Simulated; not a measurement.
**CrSe**

```
Cr Se
1.0
     0.00000    2.90390    2.90390
     2.90390    0.00000    2.90390
     2.90390    2.90390    0.00000
Cr Se
1 1
Direct
  0.00000 0.00000 0.00000
  0.25000 0.25000 0.25000
```

Atoms are numbered in the order listed.

The cell was built from the zincblende type and relaxed in the same program, and has space group F-43m; it needn't be a known or the stable phase.

The magnetic state is the one reached from the start moments; no search over orders was made, so it needn't be the ground state.

Levels of theory: DFT, PBE, all-electron LAPW, scalar-relativistic; DFT, PBE, PAW with the program's default frozen-core files, scalar-relativistic; DFT, PBE, all-electron PAW with datasets made for the crystal, scalar-relativistic.

For LAPW: a Γ-centred 10×10×10 k mesh, Fermi–Dirac smearing of 0.08 eV, basis error target 0.25 meV/atom, spin-polarised from start moments Cr1 3 μB. PAW takes a cutoff of 420 eV at this cell. The crystal-made all-electron datasets (AE datasets) take a cutoff of 340 eV at this cell. The runs share mesh, smearing and spin set-up. Values come from LAPW unless marked.

```
Band gap                                                                                                               : none: bands cross the Fermi level, a metal
Moment of the cell                                                                                                     : 4.00 μB
Moments in the spheres                                                                                                 : Cr1 3.65, Se2 -0.11 μB
Density of states at the Fermi level (0.2 eV bin)                                                                      : 1.43 states/eV per cell
Löwdin charges (with 0.13 e of the cell spilling out of the atomic basis, so their sizes and signs hang on that basis) : Cr1 0.68, Se2 -0.55 e
Bader charges (from the PAW run)                                                                                       : Cr1 +0.99, Se2 -0.99 e
Contact hyperfine fields (crystal-made datasets)                                                                       : Cr1 -3.3, Se2 5.0 T, core polarisation included, positive along the moment of the spin-up electrons
Volume per atom                                                                                                        : 24.49 Å³
Pressure at this cell                                                                                                  : 0.1 kbar
```

Cost: 3 timed runs behind this (inputs of 2 atoms) took 43 s to 1.9 min of wall time each, on one thread of Arm Neoverse V1. Launch command: `dft run input.yaml --threads 1 --pin off --max-ram 3072MiB --backend cpu --events-out ev --progress --plain --runs-dir out`. The hosts were shared with other jobs. The program was a development build.
